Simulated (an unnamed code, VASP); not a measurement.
**Two plane-wave programs on P**

Contents of INCAR:

```
SYSTEM = P
PREC     = Accurate       ! precision mode
ENCUT    = 600            ! plane-wave cutoff, eV
EDIFF    = 1E-6           ! SCF threshold, eV
ISMEAR   = 0              ! smearing method
SIGMA    = 0.1            ! smearing width, eV
LREAL    = .False.        ! projectors in reciprocal space
LASPH    = .True.         ! aspherical terms in the spheres
NELM     = 100            ! most SCF steps
ALGO     = Normal         ! electronic algorithm
ISIF     = 3              ! what is computed and relaxed
LWAVE    = .False.        ! write WAVECAR
LCHARG   = .False.        ! write CHGCAR
GGA      = PE             ! functional
IBRION   = 2              ! ionic algorithm
NSW      = 90             ! ionic steps
EDIFFG   = -0.04          ! ionic threshold
```

Contents of KPOINTS:

```
Automatic mesh
0
Gamma
  6 6 6
  0 0 0
```

Contents of POSCAR:

```
P
1.0
   -2.5651342700      2.5651342700      2.5651342700
    2.5651342700     -2.5651342700      2.5651342700
    2.5651342700      2.5651342700     -2.5651342700
P
3
Direct
    0.0000000000      0.5000000000      0.5000000000
    0.5000000000      0.0000000000      0.5000000000
    0.5000000000      0.5000000000      0.0000000000
```

Input for the unnamed code:

```yaml
crystal:
  lattice:
    - [-2.56513427, 2.56513427, 2.56513427]
    - [2.56513427, -2.56513427, 2.56513427]
    - [2.56513427, 2.56513427, -2.56513427]
  atoms:
    - { symbol: P, position: [0.0, 0.5, 0.5] }
    - { symbol: P, position: [0.5, 0.0, 0.5] }
    - { symbol: P, position: [0.5, 0.5, 0.0] }
basis:
  ecutwfc: 420
kpoints:
  mp_grid: { grid: [6, 6, 6] }
hamiltonian:
  xc: pbe
scf:
  occupations: { method: gaussian, width: 0.1 }
  lower_state_search: "off"
output:
  forces: true
  stress: true
  eigenvalues: true
relax:
  adjacent_minimum: "off"
  f_tol: 0.04
  max_steps: 70
  cell: { stress_tol: 0.4 }
```

Alike in both runs: task relaxation of cell and atoms; functional PBE; k mesh 6 × 6 × 6; occupations gaussian, width 0.1 eV; no spin polarisation.

```csv
,VASP,unnamed code
version,VASP 6.6.1,unnamed code
potentials or method,"VASP PAW PBE potentials, release 64 (P)","scalar-relativistic, plane waves, PAW"
plane-wave cutoff (eV),600,420
valence electrons in the cell,15,15
```

```tsv
	VASP	unnamed code	unnamed code less VASP
gap on the k mesh at the Fermi level, each at its own relaxed structure (eV)	none	none	-
relaxed volume (Å³/atom)	17.06	17.04	-0.014
relaxed cell length with the largest relative difference (Å)	4.051	4.050	-0.0011
energy change over the relaxation (meV/atom)	-289	-285	+3.7
```

A gap of «none» marks a metal or a gap that the smearing closes.

Caveats: the volume moved by over 15 % (VASP).

Time and hardware:

- unnamed code: 13 s of wall time on 1 thread of an Intel Xeon at 2.5 GHz (Skylake/Cascade Lake), started by `dft run input.yaml --threads 1 --pin off --max-ram 2560MiB --backend cpu --events-out ev --progress --plain --runs-dir out`.

Each run was timed once on a host shared with other jobs, which can slow it. The unnamed code's time covers its whole relaxation, of 6 steps. The unnamed code was a development build. These times show the scale of the cost.
